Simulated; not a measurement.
The elements of this relaxed trial crystal are hidden behind letters.

```
lattice vectors (Å)
   4.6997    0.0000    0.0000
   0.0000    4.6997    0.0000
   0.0000    0.0000   13.2679
fractional positions
X 0.5000 0.5000 0.5000
Z 0.0000 0.0000 0.7495
Z 0.0000 0.0000 0.2505
Z 0.5000 0.5000 0.0000
Q 0.5000 0.0000 0.3762
Q 0.0000 0.5000 0.1253
Q 0.5000 0.0000 0.8747
Q 0.0000 0.5000 0.6238
```

Level of theory: DFT PBE, scalar-relativistic, plane waves, PAW. Settings of the last relaxation (8-atom cell): 420 eV, 8×8×4 k points, Gaussian smearing of 0.10 eV, no spin polarisation.

| Item | Value |
| --- | --- |
| Space group | P-4m2 (No. 115) |
| Conventional cell | a = 4.700 Å, c = 13.268 Å |
| Volume per atom | 36.63 Å³ |
| Density | 6.94 g/cm³ |
| Energy over the elements | −0.24 eV/atom |
| Gap on the 8×8×4 mesh of the 8-atom cell | 0 eV (the bands meet within 0.015 eV) |

Energies are uncorrected and count from the elements' standard states at the same level.

Question: X is a d-block element of period 5, Z is a d-block element of period 6 and Q is a p-block element of period 5. Which elements are they?

Answer: X = Cd, Z = Hg, Q = Te, so the formula is CdHg3Te4. Density times volume gives a mean mass of 6.94 × 36.63/1.6605 = 153.1 u per atom, and this set has 153.1 u. Among the elements that the hints allow, noble gases aside, only these give it. Around Cd lie 4 Te at 2.87 Å; around Hg on a site of symmetry 2mm lie 4 Te at 2.88 Å; Te on its first site has 2 Cd at 2.87 Å and 2 Hg at 2.88 Å; 2 more sites not described.

Spin–orbit coupling, which can matter for Hg and Te, is left out. A later test with randomly moved atoms came back to the same energy, though modes that don't fit the test's cell weren't probed.

Wall times with 8 atoms in the input, where recorded: PBE single point, 5 s; PBE cell relaxation, 66 s. They ran on 4 threads of Arm Neoverse V2. Launch command: `dft run input.yaml --threads 4 --pin off --max-ram 8192MiB --backend cpu --events-out ev --progress --plain --runs-dir out`. The times give a sense of scale, and aren't a controlled comparison. The hosts were shared, and the program was a development build.
